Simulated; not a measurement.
The calculation used DFT PBE, scalar-relativistic, plane waves, PAW. Cutoff 420 eV, Γ-centred meshes of about 0.25 Å⁻¹ or finer for metals and 0.3 Å⁻¹ for insulators (2π included), Gaussian smearing. No spin polarisation.

This relaxed YTl₄ cell comes from a structure search over trial cells.

```xyz
5
Lattice="0.0000 5.7575 5.7659 2.2595 0.0000 5.7659 2.2595 5.7575 0.0000" Properties=species:S:1:pos:R:3 pbc="T T T"
Y     0.0000    0.0000    0.0000
Tl    2.2595    4.0600    4.0661
Tl    2.2595    7.4550    7.4657
Tl    2.2595    4.0600    7.4657
Tl    2.2595    7.4550    4.0661
```

Wave vectors count in units of this cell's reciprocal vectors.

Question: Is this structure dynamically stable?

Answer: No. The phonons on a 2×2×2 q mesh of the computed 5-atom cell go imaginary, to 27i cm⁻¹ at q = (0.00, 0.00, 0.00). (Phonon run: 8×8×8 k mesh, Gaussian smearing of 0.10 eV.) With atoms moved at random and symmetry off, it falls by 87 meV/atom into C2/m (No. 12). Conventional cell: a = 11.164 Å, b = 4.573 Å, c = 7.881 Å, β = 134.8°. Y is surrounded by 12 Tl at 3.38–3.55 Å; Tl on its first site has 9 Tl at 3.38–3.55 Å and 3 Y at 3.39–3.53 Å; Tl on its second site has 9 Tl at 3.38–3.55 Å and 3 Y at 3.38–3.55 Å.

```
Y Tl
1.0
     5.58215   -2.28643    0.00000
     5.58215    2.28643    0.00000
    -5.54941    0.00000    5.59556
Y Tl
1 4
Direct
  0.00000 0.00000 0.00000
  0.80063 0.80063 0.20093
  0.19937 0.19937 0.79907
  0.59973 0.59973 0.39986
  0.40027 0.40027 0.60014
```

These runs have no spin–orbit coupling, which can matter for Tl. Phonons of metals hang on the k mesh and the smearing.

Wall times, where recorded: PBE cell relaxation (2 runs, 5 atoms), 2.4 to 7.1 min each on one thread; PBE phonon run, 17 min on 3 threads. They ran on Intel Xeon Platinum 8488C (Sapphire Rapids). Launch command of the longest: `dft run input.yaml --threads 3 --pin off --max-ram 7680MiB --backend cpu --events-out ev --progress --plain --runs-dir out`. The times give a sense of scale, and aren't a controlled comparison. The hosts were shared with other jobs. The program was a development build.
